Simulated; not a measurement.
# WI3: from a guess to a relaxed structure

Theory: DFT PBE, scalar-relativistic, plane waves, PAW. Cutoff 420 eV, Gaussian smearing, Γ-centred meshes. Cell and atoms relax first on a coarse mesh and then on a finer one. In between, the cell is made exact in the group found at 0.06 Å. In metals the finer mesh still leaves noise of several meV/atom or more. The steps can't lower the symmetry of their start. No spin polarisation.

A trial structure of WI3 was built thus: perovskite family, tilts a0a0a0, polar shift along [011] (Amm2, No. 38) (A site vacant; B site W; X site I). Lengths were set from tabulated atomic sizes, so they are only a guess.

```cif
data_structure
_symmetry_space_group_name_H-M 'Amm2'
_symmetry_Int_Tables_number 38
_cell_length_a 5.6000
_cell_length_b 7.9196
_cell_length_c 7.9196
_cell_angle_alpha 90.000
_cell_angle_beta 90.000
_cell_angle_gamma 90.000
_cell_volume 351.23
loop_
_atom_site_label
_atom_site_type_symbol
_atom_site_symmetry_multiplicity
_atom_site_Wyckoff_symbol
_atom_site_fract_x
_atom_site_fract_y
_atom_site_fract_z
_atom_site_occupancy
W1 W 2 a 0.00000 0.00000 0.96611 1
I1 I 2 b 0.50000 0.00000 0.00000 1
I2 I 4 d 0.00000 0.75000 0.25000 1
```

Energies over the elements count from the elements' standard structures at the same level, with no fitted energy shifts.

Question: Describe the relaxed structure.

Answer: The symmetry stays Amm2 (No. 38). The volume per atom shrinks by 4.1 %, from 43.9 to 42.1 Å³. The shortest distance goes from 2.62 Å (W–I) to 2.67 Å (W–I). Conventional cell: a = 5.471 Å, b = 7.857 Å, c = 7.831 Å. W is surrounded by 6 I at 2.67–2.92 Å; around I on a site of symmetry mm2 lie 2 W at 2.77 Å; I on a site of symmetry m has 1 W at 2.67 Å and 1 W at 2.92 Å.

Space group Amm2 (No. 38). a = 5.471 Å, b = 7.857 Å, c = 7.831 Å, α = 90.00°, β = 90.00°, γ = 90.00°
```
atom  site  symmetry       x       y       z
   W    2a       mm2  0.0000  0.0000  0.9553
   I    2b       mm2  0.5000  0.0000  0.0115
   I    4d       m..  0.0000  0.7712  0.2496
```

Question: Give its energy and gap.

Answer: The energy over the elements is +0.55 eV/atom. The gap on the 8×8×8 mesh of the 4-atom cell is 0 eV (a metal).

It can't be a ground state, since the elements alone are lower.

The last run used Gaussian smearing of 0.10 eV. Spin–orbit coupling, which can matter for I and W, is left out. An odd number of electrons in the primitive cell allows no gap without spin; a larger cell or a magnetic state could open one. The cell is a metal run without spin; a magnetic state may lie lower. The reference form of I is held partly by dispersion forces, which this level lacks. Symmetry constrained the relaxation, so the result can be a saddle point. In all, the 3 runs took 5.3 min on 1 thread of Intel(R) Xeon(R) 6975P-C (Granite Rapids), with other jobs on the host.
